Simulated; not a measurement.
Method: DFT PBE, scalar-relativistic, plane waves, PAW. All cells share a 420 eV cutoff and Γ-centred k meshes spaced at most about 0.3 Å⁻¹ (about 0.25 or finer for metals, 2π included). Collinear spin in cells that started with moments and kept them past the coarse steps, no spin elsewhere.

These are static total energies at zero pressure. All come from trial cells, and lower structures may exist.

Question: Order these relaxed structures of AlOsC₆N₆ by energy, lowest first, with the energy over the lowest of them.
1.

Space group Fm-3m (No. 225). a = 10.332 Å, b = 10.332 Å, c = 10.332 Å, α = 90.00°, β = 90.00°, γ = 90.00°
| atom | site | symmetry | x | y | z |
| --- | --- | --- | --- | --- | --- |
| Al | 4b | m-3m | 0.5000 | 0.0000 | 0.0000 |
| Os | 4a | m-3m | 0.0000 | 0.0000 | 0.0000 |
| C | 24e | 4m.m | 0.1964 | 0.0000 | 0.0000 |
| N | 24e | 4m.m | 0.3095 | 0.0000 | 0.0000 |

2.

Space group Fm-3m (No. 225). a = 10.488 Å, b = 10.488 Å, c = 10.488 Å, α = 90.00°, β = 90.00°, γ = 90.00°
```
atom  site  symmetry       x       y       z
  Al    4a      m-3m  0.0000  0.0000  0.0000
  Os    4b      m-3m  0.5000  0.0000  0.0000
   C   24e      4m.m  0.1985  0.0000  0.0000
   N   24e      4m.m  0.3099  0.0000  0.0000
```

Answer: 1 (0 meV/atom), 2 (259 meV/atom). Forms: 1 Fm-3m, moments up to 0.4 μB; 2 Fm-3m, moments up to 0.4 μB. Even the lowest lies +0.05 eV/atom against the elements.

These runs have no spin–orbit coupling, which can matter for Os. The magnetic state reached may not be the lowest. Cells relaxed within their symmetry can be saddle points. Some candidate types were left out of the draw beforehand, so a known form may be missing.

Of two of the runs behind this (PBE cell relaxation; inputs of 14 atoms), the shorter needed 52 s of wall time and the longer 70 s, on one thread of Intel Xeon 6975P-C (Granite Rapids). Launch command: `dft run input.yaml --threads 1 --pin off --max-ram 2560MiB --backend cpu --events-out ev --progress --plain --runs-dir out`. The hosts were shared with other jobs. The program was a development build.
